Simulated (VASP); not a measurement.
A run of VASP 6.6.1 is set up as follows.

File INCAR:

```
SYSTEM = PdS2
PREC = Accurate
ENCUT = 520
EDIFF = 1E-6
ISMEAR = 0
SIGMA = 0.05
LREAL = .FALSE.
LASPH = .TRUE.
NELM = 60
ALGO = Normal
ISIF = 2
LWAVE = .FALSE.
LCHARG = .TRUE.
ISPIN = 2
MAGMOM = 0.5 0 0
LORBIT = 11
NUPDOWN = 4
LMAXMIX = 4
LDAU = .TRUE.
LDAUTYPE = 2
LDAUL = 2 -1
LDAUU = 5 0
LDAUJ = 0 0
LDAUPRINT = 1
GGA = CA
LELF = .TRUE.
LVHAR = .TRUE.
```

The input KPOINTS:

```
regular mesh
0
G
  6 6 4
  0 0 0
```

POSCAR

```
PdS2
1.0
    3.5140515100      0.0000000000      0.0000000000
   -1.7570257500      3.0432578800      0.0000000000
    0.0000000000      0.0000000000      5.6688944100
Pd S
1 2
Direct
    0.0000000000      0.0000000000      0.0000000000
    0.3333333333      0.6666666667      0.2520000000
    0.6666666667      0.3333333333      0.7480000000
```

Potentials or basis: VASP PAW LDA potentials, release 64 (Pd, S).

Launch:

```sh
$ cat potpaw_LDA.64/Pd/POTCAR potpaw_LDA.64/S/POTCAR > POTCAR
$ mpirun -np 1 vasp_std > vasp.out
```

Problem. What does it give for the largest force?

Solution. 0.157 eV/Å.

Problem. Predict the pressure.

Solution. -3.7 GPa.

Forces in eV/Å, atoms in the order of the input:
```
Pd   0.000  0.000  0.000
S    0.000  0.000 -0.157
S    0.000  0.000  0.157
```

Caveat: the moment is held away from its start; the total moment is fixed, so each spin has its own Fermi level. The state reached can hang on the start; a lower one may exist.

The LDA+U single point behind this (3 atoms in its input) took 33 s on one MPI rank of Intel Xeon Platinum 8488C (Sapphire Rapids). The host was shared with other jobs, which can slow a run.
